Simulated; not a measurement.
# A free layer of Zr2CCl2

The task here is to estimate one member of a computed series from the others.

Program: an electronic-structure code. Level of theory: DFT PBE+D3(BJ), scalar-relativistic, plane waves, PAW. These are calculated values, not measurements.

### The system as given

The structure is trigonal, space group P-3m1 (No. 164). The conventional cell has a = 3.410 Å, b = 3.410 Å, c = 36.362 Å, α = 90.00°, β = 90.00°, γ = 120.00°. Zr (site symmetry 3m) is surrounded by 3 C at 2.30 Å and 3 Cl at 2.66 Å. C (site symmetry -3m) is surrounded by 6 Zr at 2.30 Å. Cl (site symmetry 3m) has 3 Zr at 2.66 Å as nearest neighbours.

Structure file:

```
Zr C Cl
1.0
     3.41019    0.00000    0.00000
    -1.70510    2.95331    0.00000
     0.00000    0.00000   36.36168
Zr C Cl
2 1 2
Direct
  0.33333 0.66667 0.50042
  0.66667 0.33333 0.43463
  0.00000 0.00000 0.46753
  0.66667 0.33333 0.54968
  0.33333 0.66667 0.38537
```

This is the layer as relaxed in an earlier run (-10786.6021 eV a cell), work function 4.30 eV.

Set-up of the first run:

The input, input.yaml:

```yaml
crystal:
  lattice:
    - [3.4783972712, 0.0, 0.0]
    - [-1.7391986356, 3.0123804013, 0.0]
    - [0.0, 0.0, 36.3616797528]
  atoms:
    - { symbol: Zr, position: [0.3333333333, 0.6666666667, 0.5004187063] }
    - { symbol: Zr, position: [0.6666666667, 0.3333333333, 0.4346316058] }
    - { symbol: C, position: [0.0, 0.0, 0.467525156] }
    - { symbol: Cl, position: [0.6666666667, 0.3333333333, 0.5496754288] }
    - { symbol: Cl, position: [0.3333333333, 0.6666666667, 0.3853748832] }
  periodic: [true, true, false]
basis:
  ecutwfc: 420
kpoints:
  mp_grid: { grid: [12, 12, 1] }
  band_path:
    path:
      - [0, 0, 0]
      - [0.5, 0, 0]
      - [0.333333333333, 0.333333333333, 0]
      - [0, 0, 0]
    npoints: 8
hamiltonian:
  xc: pbe
  dispersion: d3bj
scf:
  occupations: { method: gaussian, width: 0.1 }
output:
  forces: true
  stress: true
  eigenvalues: true
relax:
  adjacent_minimum: "off"
  f_tol: 0.01
  max_steps: 40
```

Steps of the session up to this table: Biaxial strain: +2 %; Biaxial strain: -2 %; Biaxial strain: +4 %; Biaxial strain: -4 %; Biaxial strain: +7 %.

One of the session's tables, all rows but one given; the rest of the session is left out.

It belongs to the step «The sheet under biaxial strain». 

| strain (%) | energy (meV/cell) | thickness (Å) |
| --- | --- | --- |
| -4 | 228.6 | 6.172 |
| -2 | 57.1 | 6.062 |
| 0 | 0.0 | 5.974 |
| +2 | ? | ? |
| +4 | 202.0 | 5.813 |
| +7 | 586.8 | 5.700 |

Q: Estimate the row for strain (%) = +2 from the others.

Worked estimate for «energy (meV/cell)». A straight line through the neighbours (0, 0.0) and (4, 202.0) gives 0.0 + (202.0 − 0.0) × (2 − 0) / (4 − 0) = 101.0; a parabola fitted to 4 rows on both sides gives 54.3.

The run gave: energy (meV/cell): 52.0; thickness (Å): 5.894. In «energy (meV/cell)» the line misses by +49.0 and the parabola by +2.3.

To keep in mind: Warnings in the runs' records: stress scf threshold loose.

Timing: 8 of the runs behind this (inputs of 5 atoms) took 26 to 61 s of wall time each (median 37 s), on one thread (processor not recorded). Of these: PBE+D3(BJ) cell relaxation, 35 s; PBE+D3(BJ) relaxation (5 runs), 29 to 45 s each; PBE+D3(BJ) single point, 61 s. This isn't a like-for-like benchmark. The program was a development build.
